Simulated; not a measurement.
Phonons of ZrSi in the CrB-type structure

Method: PBEsol, scalar-relativistic; no spin polarisation; PAW, 420 eV, Gaussian smearing of 0.15 eV; PAW files: the program's generated set soft_2.

```xyz
4
Lattice="1.8668 -4.9414 0.0000 1.8668 4.9414 0.0000 0.0000 0.0000 3.7387" Properties=species:S:1:pos:R:3 pbc="T T T"
Zr    1.8668   -3.5055    0.9347
Zr    1.8668    3.5055    2.8040
Si    1.8668   -0.7794    0.9347
Si    1.8668    0.7794    2.8040
```

The start was a prototype's sites filled with these elements; the Crystallography Open Database holds the compound in this structure.

Force constants come from finite displacements in a 2×2×2 supercell (the unit cell's 10×10×10 k-mesh, folded to it); the long-range dipole term is not included. Points in reciprocal vectors of this cell: Γ = (0.000, 0.000, 0.000), Y = (-0.500, 0.500, 0.000), C0 = (-0.286, 0.714, 0.000), Σ0 = (0.286, 0.286, 0.000), Z = (0.000, 0.000, 0.500), A0 = (0.286, 0.286, 0.500), E0 = (-0.286, 0.714, 0.500), T = (-0.500, 0.500, 0.500), S = (0.000, 0.500, 0.000), R = (0.000, 0.500, 0.500).

Task: Is the structure dynamically stable along this path, and where does the spectrum end?

Result: Yes: no branch is imaginary beyond numerical noise. The highest frequency is 419 cm⁻¹, between T and Y. Points that don't fit the supercell are interpolated.

Frequencies at the named points (cm⁻¹, imaginary ones negative):
```tsv
point	ω (cm⁻¹)
Γ	0 0 0 160 164 196 311 317 321 356 369 405
Y	102 105 133 142 189 199 290 317 317 342 377 416
C0	157 177 180 184 194 196 285 286 327 337 375 404
Σ0	157 177 180 184 194 196 285 286 327 337 375 404
Z	151 151 189 189 207 207 288 288 308 308 413 413
A0	154 154 172 172 190 190 294 294 348 348 411 411
E0	154 154 172 172 190 190 294 294 348 348 411 411
T	183 183 194 194 201 201 291 291 304 304 411 411
S	147 176 178 189 197 200 283 284 329 338 375 402
R	154 154 167 167 189 189 293 293 350 350 412 412
```

Task: What does the harmonic approximation give for the vibrational free energy, entropy and heat capacity?

Result: Zero-point energy 47.4 meV/atom.
```tsv
T (K)	F_vib (meV/atom)	S (J/K per mole of atoms)	C_V (J/K per mole of atoms)
100	45.9	5.1	10.2
200	35.2	15.3	18.7
300	14.9	23.5	21.8
400	-13.0	30.0	23.1
500	-46.9	35.2	23.7
600	-85.7	39.6	24.1
700	-128.7	43.3	24.3
800	-175.4	46.6	24.5
900	-225.2	49.5	24.6
1000	-277.8	52.1	24.6
```

The highest mode, 419 cm⁻¹, is worth 600 K. At 300 K the heat capacity has reached 87 % of the classical limit 3R = 24.9 J/K per mole of atoms, since the stiffer modes are still partly frozen out.

The crystal is a metal or nearly so; low and unstable modes depend on mesh and smearing.

Cost: 11 min on 4 threads of Arm Neoverse V1 (shared host), peak memory 4.3 GiB.
